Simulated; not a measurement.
# YP (WC type): a single-point run

Wanted: a converged single-point run for YP (WC type), and a check of what comes out. The structure is shown as the input types it.

Program: an electronic-structure code. Level of theory: DFT r2SCAN, scalar-relativistic, plane waves, PAW. These are calculated values, not measurements.

## Step 1: The structure to begin with

It takes space group P-6m2 (No. 187, hexagonal). The conventional cell has a = 2.738 Å, b = 2.738 Å, c = 2.500 Å, α = 90.00°, β = 90.00°, γ = 120.00°. Around Y (site symmetry -6m2) lie 6 P at 2.02 Å. Around P (site symmetry -6m2) lie 6 Y at 2.02 Å.

As a file:

```xyz
2
Lattice="2.7377 0.0000 0.0000 -1.3688 2.3709 0.0000 0.0000 0.0000 2.5003" Properties=species:S:1:pos:R:3 pbc="T T T"
Y     0.0000    0.0000    0.0000
P     1.3688    0.7903    1.2501
```

## Step 2: The run

input.yaml

```yaml
crystal:
  lattice:
    - [2.73768574, 0.0, 0.0]
    - [-1.36884287, 2.3709054, 0.0]
    - [0.0, 0.0, 2.5002891]
  atoms:
    - { symbol: "Y", position: [-3.700743415525e-17, 0.0, 0.0] }
    - { symbol: P, position: [0.6666666666667, 0.3333333333333, 0.5] }
basis:
  ecutwfc: 500
  ecutrho_ratio: 4
kpoints:
  mp_grid: { grid: [10, 10, 10] }
hamiltonian:
  xc: r2scan
scf:
  occupations: { method: gaussian, width: 0.05 }
  max_iter: 50
output:
  forces: true
  stress: true
```

On the command line:

```
> dft run input.yaml --threads 2 --pin off --max-ram 2662MiB --backend cpu --events-out ev --progress --plain --runs-dir out
```

**Question.** How will this run end, and is anything wrong with its input?

The program finished normally. It gives a pressure of 526 GPa, which is large; a structure far from rest gives such values too, whatever the setting.

The structure is squeezed far below its natural size. The shortest distance in the input is 2.02 Å, between atoms 1 (Y) and 2 (P).

Fix: restore the intended size.

Timing: of two timed runs behind this (inputs of 2 atoms), the shorter needed 2.5 s of wall time and the longer 31 s, on 2 threads of Arm Neoverse V2. Among them: r2SCAN single point, 31 s. The hosts were shared with other jobs. The program was a development build.
